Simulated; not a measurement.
An Al vacancy in corundum Al2O3, 119 atoms, charge 0

All numbers come from an electronic-structure code (PAW, plane waves, no spin–orbit coupling) at the single k point (¼, ¼, ¼) without its symmetry partners. The atoms were relaxed with PBEsol in a fixed cell; other functionals are single points on those atoms unless said otherwise. The valence top and gap of the host come from its small cell on a dense mesh, with the band extrema sought between the mesh points, lined up by the mean potential, PBEsol gap 6.03 eV, HSE06 gap 7.99 eV.

Cell: a = 9.548 Å, b = 9.548 Å, c = 13.014 Å, α = 90.00°, β = 90.00°, γ = 120.00°.

Nearest atoms after relaxation, from the placed atom (for vacancies from the middle of the vacant sites): O at 2.03 Å, O at 2.03 Å, O at 2.03 Å, O at 2.10 Å, O at 2.11 Å, O at 2.12 Å, Al at 2.53 Å, Al at 2.71 Å.

Chemical potentials μ are those of reference phases of the elements at zero temperature by the same functional (the usual solids, diamond for C, grey Sn, and the molecules H2, N2, O2, F2, Cl2, Br2 and S8).

| functional | E(defect) − E(host) − Σ nμ + q·E_VBM (eV) | monopole (eV) | alignment (eV) | formation energy at E_F = VBM (eV) | moment (μB) | wall time, shared host |
| --- | --- | --- | --- | --- | --- | --- |
| PBEsol | 12.40 | 0.00 | 0.00 | 12.40 | 3.0 | 22 s on NVIDIA GB300 (relaxation) |
| HSE06 | 13.98 | 0.00 | 0.00 | 13.98 | 3.0 | 2.4 min on NVIDIA GB300 |

HSE06 one-electron levels near the gap (the ten most localised at most), from the host's valence top:

```tsv
level (eV)	spin	filling	atoms sharing it	element of the atom with most weight
-0.08	down	1.00	29.6	O
-0.06	up	1.00	24.3	O
0.03	up	1.00	31.9	O
0.07	up	1.00	9.7	O
0.29	down	1.00	17.4	O
0.72	down	1.00	6.3	O
0.77	down	1.00	7.5	O
1.35	down	0.00	10.4	O
1.47	down	0.00	6.0	O
1.63	down	0.00	5.8	O
```

PBEsol tends to spread a hole over several anions where a hybrid would trap it on one, and single points on PBEsol atoms lack that distortion.

All elements are taken at their own reference at once; growth conditions shift these energies, within the limits that competing phases set.

One k point and a cell of this size can leave errors of several tenths of an eV in such numbers.

Removing a neutral Al atom takes away a cation that had given three electrons to the oxygen sublattice, so three holes remain in O 2p states around the vacancy. This matches the moment of 3.0 μB and the three empty spin-down levels at 1.35 to 1.63 eV, low in the HSE06 gap. These orbitals lie close in energy and share the same oxygen surroundings, so exchange favours parallel spins. Without the cation's attraction, the neighbouring oxygens move outward, and the loss of its attractive potential raises their 2p states above the valence top.

The large formation energy reflects the loss of strong, largely ionic Al–O bonding, with the Al atom returned to its metal. HSE06 gives a higher value than PBEsol, probably in part because it places the oxygen valence states deeper, making holes there more costly. The empty levels suggest a deep acceptor able to take up to three electrons, but they are not charge-transition levels, and the neutral state alone cannot show which charge prevails at a given Fermi level.
